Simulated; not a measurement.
BAs built on the zincblende prototype was relaxed with r2SCAN, strained in 3 ways (changes of length per length), its atoms relaxed again with r2SCAN, and run with r2SCAN in a plane-wave code. Spin-unpolarised throughout; all numbers are computed.

Isotropic -5.2 % on every length. Input:
```yaml
crystal:
  lattice:
    - [0.0, 2.2674904884, 2.2674904884]
    - [2.2674904884, 0.0, 2.2674904884]
    - [2.2674904884, 2.2674904884, 0.0]
  atoms:
    - { symbol: B, position: [0.0, 0.0, 0.0] }
    - { symbol: As, position: [0.25, 0.25, 0.25] }
kpoints:
  mp_grid: { grid: [10, 10, 10] }
  band_path:
    path:
      - [0.0, 0.0, 0.0]
      - [-0.5, -0.5, 0.0]
      - [-0.375, -0.375, 0.25]
      - [-0.375, 0.0, 0.375]
      - [0.0, 0.0, 0.5]
      - [-0.5, -0.25, 0.25]
      - [0.0, 0.4, 0.4]
    npoints: 1
hamiltonian:
  xc: r2scan
scf:
  occupations: { method: fixed }
  n_extra_bands: 4
output:
  forces: true
  stress: true
  eigenvalues: true
```

Main results, then levels in eV from the Fermi energy at the points of the path (names of the unstrained zone, bands numbered from 0):
```
Crystal: 2 atoms, lattice volume = 23.317 Å³
Basis set: ecut = 500 eV, 609 PW (Γ)
Symmetry: 24 space group operations
Space group: F-43m (ITA 216)
k-points: 47 of 1000 (time reversal used)
Free energy (F): -5020.997055 eV
Fermi energy:    13.729976 eV
--- Forces (eV/Å), atoms counted from 1 ---
  atom   1  B       0.00000      0.00000      0.00000
  atom   2  As      0.00000      0.00000      0.00000
--- Stress (GPa, compression-positive) ---
       31.123602       0.000000       0.000000
        0.000000      31.123602       0.000000
        0.000000       0.000000      31.123602
  P = ⅓ Tr σ = 31.1236 GPa (311.236 kbar)
```
```tsv
point	band_5	band_6	band_7	band_8	band_9	band_10	band_11
Γ	-17.750	0.000	0.000	0.000	3.644	3.644	3.644
X	-12.399	-10.031	-5.037	-5.037	1.382	1.548	13.845
U	-12.432	-9.529	-7.356	-4.309	2.183	6.395	10.887
K	-12.432	-9.529	-7.356	-4.309	2.183	6.395	10.887
L	-14.096	-10.516	-2.233	-2.233	3.984	5.221	5.221
W	-12.140	-9.397	-6.789	-6.452	5.727	7.386	7.586
(0,0.400,0.400)	-13.735	-8.365	-4.763	-4.763	1.197	2.373	12.543
```

r2SCAN gives an indirect gap of 1.20 eV, from Γ to Γ–X (0.80 of the way from Γ); the least direct gap is 3.64 eV at Γ. At this geometry r2SCAN finds +31.12 GPa, compression counted positive: its own equilibrium volume is larger.

**Question.** Xy shear, engineering strain (angle) +5.64 % gives these blocks instead:
```yaml
crystal:
  lattice:
    - [0.0674506664, 2.3918676038, 2.3918676038]
    - [2.3918676038, 0.0674506664, 2.3918676038]
    - [2.4593182702, 2.4593182702, 0.0]
  atoms:
    - { symbol: B, position: [0.0022860468, 0.0022860468, -0.0022860468] }
    - { symbol: As, position: [0.2477139532, 0.2477139532, 0.2522860468] }
```
What comes out?

**Answer.**
```
Crystal: 2 atoms, lattice volume = 27.346 Å³
Basis set: ecut = 500 eV, 699 PW (Γ)
Symmetry: 4 space group operations
Space group: Imm2 (ITA 44)
k-points: 171 of 1000 (time reversal used)
Free energy (F): -5021.298805 eV
Fermi energy:    11.219009 eV
--- Forces (eV/Å), atoms counted from 1 ---
  atom   1  B       0.00000      0.00000      0.00173
  atom   2  As      0.00000      0.00000    -0.00172
--- Stress (GPa, compression-positive) ---
        0.598492      -8.915586       0.000000
       -8.915586       0.598492       0.000000
        0.000000       0.000000      -0.036531
  P = ⅓ Tr σ = 0.3868 GPa (3.868 kbar)
```
```tsv
point	band_5	band_6	band_7	band_8	band_9	band_10	band_11
Γ	-16.372	-0.440	-0.280	0.000	2.766	2.916	3.670
X	-11.954	-9.273	-4.951	-4.069	0.820	2.072	11.764
U	-12.174	-8.853	-6.522	-3.498	2.644	4.847	9.597
K	-11.979	-8.870	-6.425	-3.904	2.046	5.734	9.167
L	-13.561	-9.471	-2.042	-1.885	3.060	4.851	5.177
W	-11.781	-8.795	-5.952	-5.639	5.190	6.128	6.818
(0,0.400,0.400)	-12.933	-7.964	-4.294	-4.287	1.141	2.287	10.612
```
With r2SCAN the valence top lies at Γ and the conduction bottom at X, 0.82 eV higher; the smallest vertical gap, at Γ, is 2.77 eV. (Strain can split the valleys, and only one was followed off the mesh: the true gap may be a little smaller.) With the atoms held, the mean pressure is +0.39 GPa (compression positive).

**Question.** Uniaxial +2.56 % along [111], other directions held gives these blocks instead:
```yaml
crystal:
  lattice:
    - [0.0408212071, 2.4326888109, 2.4326888109]
    - [2.4326888109, 0.0408212071, 2.4326888109]
    - [2.4326888109, 2.4326888109, 0.0408212071]
  atoms:
    - { symbol: B, position: [0.0005313207, 0.0005313207, 0.0005313207] }
    - { symbol: As, position: [0.2494686793, 0.2494686793, 0.2494686793] }
```
What comes out?

**Answer.**
```
Crystal: 2 atoms, lattice volume = 28.069 Å³
Basis set: ecut = 500 eV, 725 PW (Γ)
Symmetry: 6 space group operations
Space group: R3m (ITA 160)
k-points: 116 of 1000 (time reversal used)
Free energy (F): -5021.323044 eV
Fermi energy:    10.625643 eV
--- Forces (eV/Å), atoms counted from 1 ---
  atom   1  B       0.00087      0.00087      0.00087
  atom   2  As    -0.00086    -0.00086    -0.00086
--- Stress (GPa, compression-positive) ---
       -3.295120      -2.517588      -2.517588
       -2.517588      -3.295120      -2.517588
       -2.517588      -2.517588      -3.295120
  P = ⅓ Tr σ = -3.2951 GPa (-32.951 kbar)
```
```tsv
point	band_5	band_6	band_7	band_8	band_9	band_10	band_11
Γ	-15.946	-0.174	0.000	0.000	2.993	3.493	3.493
X	-11.639	-8.951	-4.361	-4.116	1.449	1.809	11.780
U	-11.754	-8.559	-6.097	-3.526	2.399	5.584	9.563
K	-11.648	-8.584	-6.048	-3.739	2.078	6.099	9.398
L	-12.961	-9.081	-2.022	-1.972	2.606	4.831	5.049
W	-11.491	-8.515	-5.608	-5.313	5.587	6.209	6.992
(0,0.400,0.400)	-12.611	-7.699	-4.128	-3.886	1.322	2.505	10.777
```
r2SCAN gives an indirect gap of 1.32 eV, from Γ to Γ–X (0.80 of the way from Γ); the least direct gap is 2.99 eV at Γ. (Strain can split the valleys, and only one was followed off the mesh: the true gap may be a little smaller.) The mean pressure at these positions is -3.30 GPa, compression counted positive.

The runs are scalar-relativistic, without spin-orbit coupling.

Timing: 3 timed runs behind this (r2SCAN single point; inputs of 2 atoms) needed 1.2 to 4.3 s of wall time each, on 4 threads (processor not recorded). The program was a development build.
